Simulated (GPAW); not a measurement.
Runs of GPAW 26.7.0 on CrN. Symmetry: P-6m2, No. 187, hexagonal system. Conventional cell: a = 2.896 Å, b = 2.896 Å, c = 2.827 Å, α = 90.00°, β = 90.00°, γ = 120.00°. Cr (site symmetry -6m2) has 6 N at 2.19 Å as nearest neighbours. Around N (site symmetry -6m2) lie 6 Cr at 2.19 Å. The cell comes from a database or a generator and needn't be the stable form of this composition.

```tsv
level	potentials or basis	spin	U	start of the occupation matrix	random start of the orbitals	symmetry	cycles with the matrix held	gap on the mesh (eV)	pressure (GPa)	moment (μB)
LDA+U	the program's PAW data sets (release 1.2.1) made for this functional, pw	collinear, ferromagnetic start	Cr d U = 5 eV	atoms	-	-	-	none	-22.4	3.00
LDA+U	the program's PAW data sets (release 1.2.1) made for this functional, pw	collinear, ferromagnetic start	Cr d U = 3.5 eV	atoms	-	-	-	none	(a)	3.00
r2SCAN+U	GPAW PAW data sets (gpaw-data 1.2.1), pw	collinear, random start	Cr d U = 3 eV	atoms	yes	point_group=False	-	none	-13.4	3.00
LDA+U	the program's PAW data sets (release 1.2.1) made for this functional, pw	off	Cr d U = 5 eV	atoms	-	-	-	none	-64.7	-
r2SCAN+U	GPAW PAW data sets (gpaw-data 1.2.1), pw	collinear, ferromagnetic start	Cr d U = 3 eV	random	-	point_group=False	10	none	-13.4	3.00
```

Alike in all rows: task single point from a typed occupation; cell as given; k mesh 7 × 7 × 7; cutoff (eV) 600; smearing gaussian 0.05 eV.

Problem. Estimate the missing entries.

Solution. (a) -26.4.

Caveats: the cutoff is short for stress and forces, so pressures can be off by a GPa or more; a cell with one magnetic atom can't hold antiferromagnetic order, which such compounds often take (some runs); the PAW data sets were made with another functional, which shifts forces and pressure a little (some runs); the pressure on the cell as given is tens of GPa (some runs); U without spin polarisation on a metal has little footing (some runs); the occupation matrix was held by a function in the script for the first cycles and then freed (some runs); the end state hangs on it (some runs).

A gap of «none» marks a metal or a gap under the smearing width.

Time and hardware: 5 timed runs behind this (inputs of 2 atoms) took 25 s to 9.7 min of wall time each (median 43 s), on one thread of various AMD EPYC and Intel Xeon processors. The hosts were shared with other jobs.
